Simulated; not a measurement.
Input

```yaml
crystal:
  lattice:
    - [0.0, 2.5744527137, 2.5744527137]
    - [2.5744527137, 0.0, 2.5744527137]
    - [2.5744527137, 2.5744527137, 0.0]
  atoms:
    - { symbol: Cr, position: [0.125, 0.125, 0.125], spin: 1.5 }
    - { symbol: Cr, position: [0.875, 0.875, 0.875], spin: 1.5 }
hamiltonian:
  xc: rpbe
  pseudopotentials:
    kind: paw
    paw:
      Cr: "pseudopotentials/Cr.paw"
basis:
  ecutwfc: 420
  fft_grid_basis: typed
kpoints:
  mp_grid: { grid: [17, 17, 17], shift: [0, 0, 0] }
magnetization:
  spin_polarized: true
scf:
  occupations: { method: fermi_dirac, width: 0.05 }
```

Terminal output

```
Engine: dft, aarch64-unknown-linux-gnu
Pseudopotentials: kind: paw
Pseudopotential: Cr, paw, valence charge 14, recommended cutoff 420 eV (normal) 
Functional definition: RPBE
  parameter kappa = 0.804
  parameter beta = 0.06672455060314922
  exchange = rpbe_x(kappa = kappa, mu = beta*pi^2/3)
  correlation = pbe_c(beta = beta)
Crystal: 2 atoms, lattice volume = 34.126 Å³
Basis set: ecut = 420 eV, 645 PW (Γ)
Bands: 20, of which v1, the nominal top of the filled ones, is band 14 counted from 1 (13 counted from 0)
Symmetry: 48 space group operations
Space group: Fd-3m (ITA 227), of the structure as read, at distance tolerance 3.2e-5 Å
Magnetic group: BNS 227.128 (UNI 1630), of the structure as read, at distance tolerance 3.2e-5 Å
k-points: 165 of 4913
Non-local potential: Cr, projectors of the file, l = 0: 3, l = 1: 2, l = 2: 3, l = 3: 1
PAW form: soft (Blöchl's): semilocal exchange-correlation on the pseudo side does not see the compensation charge
PAW frozen core: Cr, regenerated for the run's functional, and the local potential with it (the file was generated under x = pbe(κ = 0.804, μ = 0.2195149727645171), c = pbe(β = 0.06672455060314922))
PAW one-centre angular grid: Cr, 590 points (default); XC on 64 Gauss nodes
Initial density: superposition of atomic densities (chi_scale 0.1, normalization cell)
Starting moments: Σ|m| = 3 μB on 2 of 2 sites
Initial wavefunctions: pseudopotential atomic-orbital guess
Functional: x = rpbe, c = pbe(β = 0.06672455060314922)
SCF iter   1: F=—  HF=-6762.280992 eV  |F-HF|=—  |Δ(HF+E_count)|=         —  Δρ=1.09e-1 (↑1.09e-1 ↓2.80e-2)  dr2=4.25e0  dr2_m=8.12e-1  M=1.591 μB ∫|m|=1.591 μB  β_m=0.30  ethr=3.10e-3  ⟨swp⟩=3.0  Hψ=24239  notcnv=0
Mixer restart at iter 1: flushing history
spin=Collinear: Kerker preconditioning applied to the charge; magnetization (m = ρ↑ − ρ↓) channel mixes plain (no charge-response kernel on spin).
SCF iter   2: F=—  HF=-6760.557078 eV  |F-HF|=—  |Δ(HF+E_count)|=    1.72e0  Δρ=6.15e-2 (↑6.15e-2 ↓2.00e-2)  dr2=1.05e0  dr2_m=3.67e-1  M=1.600 μB ∫|m|=1.600 μB  β_m=0.46  ethr=3.10e-3  ⟨swp⟩=3.0  Hψ=15198  notcnv=0  defer=140
SCF iter   3: F=—  HF=-6760.101865 eV  |F-HF|=—  |Δ(HF+E_count)|=   4.55e-1  Δρ=1.98e-2 (↑1.98e-2 ↓1.97e-2)  dr2=3.64e-2  dr2_m=9.88e-2  M=1.382 μB ∫|m|=1.382 μB  β_m=0.73  ethr=3.10e-3  ⟨swp⟩=2.0  Hψ=10606  notcnv=0  defer=137
SCF iter   4: F=—  HF=-6760.205384 eV  |F-HF|=—  |Δ(HF+E_count)|=   1.04e-1  Δρ=1.28e-2 (↑8.12e-3 ↓1.28e-2)  dr2=1.76e-2  dr2_m=3.29e-2  M=0.771 μB ∫|m|=0.771 μB  β_m=0.86  ethr=1.30e-4  ⟨swp⟩=2.3  Hψ=15228  notcnv=0  defer=108
...
SCF iter   3: F=—  HF=-6760.677692 eV  |F-HF|=—  |Δ(HF+E_count)|=   3.47e-1  Δρ=6.05e-3 (↑3.32e-3 ↓6.05e-3)  dr2=1.24e-2  dr2_m=3.96e-3  M=-0.002 μB ∫|m|=5.044 μB  ethr=3.36e-5  ⟨swp⟩=1.0  Hψ=26377  notcnv=0
SCF iter   4: F=—  HF=-6760.677690 eV  |F-HF|=—  |Δ(HF+E_count)|=   2.23e-6  Δρ=2.62e-4 (↑2.62e-4 ↓2.22e-4)  dr2=3.27e-5  dr2_m=8.20e-6  M=-0.000 μB ∫|m|=5.055 μB  ethr=5.76e-6  ⟨swp⟩=1.0  Hψ=20767  notcnv=0
an SCF towards the filling of the open d shells in which the orbitals that avoid the neighbouring atoms hold both spins ahead of the others, with 24 of the crystal's symmetry operations given up, reached no lower state that the run goes on to. This is no proof of a minimum
WARN: the starting moments were not kept: 1 of 2 ended reversed and 1 kept their direction, counting a site from 0.1 of the cell's largest site moment. The largest reversed, site 0 (counted from 0, in the order of the report's site_moments_mub), started with +1.5 μB and closes at -2.2e0 μB in its sphere. The net magnetisation is 2.5e-8 μB in size, at most 0.1 of the 3 μB that the starting moments add up to as vectors. The SCF closed on another magnetic arrangement than the starting moments describe; that does not show which of the two is lower. This SCF took its magnetisation from a saved state (the deck's checkpoint.read, a session's seed or a resume), or from the single point or search that the run made first, and not from the starting moments. Where the run's atoms have moved since that state, how it is taken is a key of its own (checkpoint.density_extrapolation: follow_atoms, where typed, takes the whole of its magnetisation to them with its atoms, but for some exceptions; the density_extrapolation keyword of a session's seed is the same key). To be rid of a resumed run's state, run its deck in a fresh run directory. To be rid of the state of a single point that the run made first, give starting moments in the input or, where a deck that gives them still makes one, type scf.lower_state_search: off. To try another start, run it without that state.
SCF converged after 2 iterations
Magnetization: 0.0000 μB (14.0000 up, 14.0000 down)
Absolute magnetization: 5.0580 μB (∫|ρ↑−ρ↓|, with the PAW one-centre terms)
Spin contamination: 1.9925 ħ² per cell (⟨S²⟩ above its minimum at these occupations)
Per-site moments (μB) at R_I (Å): [(-2.2349993134323305, 0.9196858484987194), (2.2349993837568656, 0.9196858484987194)]
Free energy (F): -6760.677699 eV
Harris-Foulkes:  -6760.677699 eV  (|F-HF|=3.21e-10)
Internal energy: -6760.667998 eV  (E = F + TS)
E sigma→0 (E₀):  -6760.672849 eV
Entropy (-TS):   -0.009702 eV (-4.851 meV/atom)
Fermi energy:    11.993756 eV
--- Per-component energies (eV) ---
  E_band       = -468.985248
  E_kinetic    = 692.261852
  E_local      = -3484.959567  (includes V_loc(G=0)·N_el)
  E_nonlocal   = 171.705241
  E_hartree    = 1502.376151
  E_xc         = -276.840638
  E_vxc        = -352.162334  (∫ρ·V_xc dr)
  E_paw        = -2412.380824  (= ΣΔE_a)
  E_vpaw       = -500.584660  (= ΣTr[D̂ρ^β])
  E_aug_tail   = 0.000753  (compensation charges beyond the density's cutoff)
  E_ewald      = -2952.729411
  E_core_change = -0.101553  (= ΣΔE_core)
  E_smearing   = -0.009702  (= −TS)
  E_closure    = -0.000000  (closes the sum)
  Σ components = -6760.677699   (vs F -6760.677699, Δ=0.00e0)
--- Band table (eV; the first three rows and the last of 330) ---
  k-point 0 ↑: bands = ["-59.8955", "-57.3087", "-31.2906", "-31.2906", "-31.2906", "-28.6720", "-28.6720", "-28.6720", "6.2685", "10.4421", "10.4421", "10.7502", "10.7502", "10.7502", "13.5770", "13.5770", "13.5770", "15.5795", "15.5795", "25.5537"]
  k-point 1 ↑: bands = ["-59.8949", "-57.3094", "-31.2915", "-31.2915", "-31.2907", "-28.6725", "-28.6710", "-28.6710", "6.3349", "10.3981", "10.3981", "10.7487", "10.8085", "10.8085", "13.5202", "13.5798", "13.5798", "15.5751", "15.5751", "24.2675"]
  k-point 2 ↑: bands = ["-59.8931", "-57.3115", "-31.2943", "-31.2943", "-31.2911", "-28.6736", "-28.6682", "-28.6682", "6.5315", "10.3238", "10.3238", "10.7467", "10.9201", "10.9201", "13.3546", "13.5929", "13.5929", "15.5618", "15.5618", "22.7746"]
  k-point 164 ↓: bands = ["-59.8710", "-57.3377", "-31.3595", "-31.3520", "-31.2384", "-28.7308", "-28.6153", "-28.6083", "9.4010", "9.4642", "10.8341", "11.2795", "11.3498", "12.0634", "12.6165", "13.2305", "15.2695", "15.6367", "16.0022", "16.4523"]
```

Cost: the run behind this (2 atoms in its input) took 77 s of wall time on 2 threads (processor not recorded). The program was a development build.
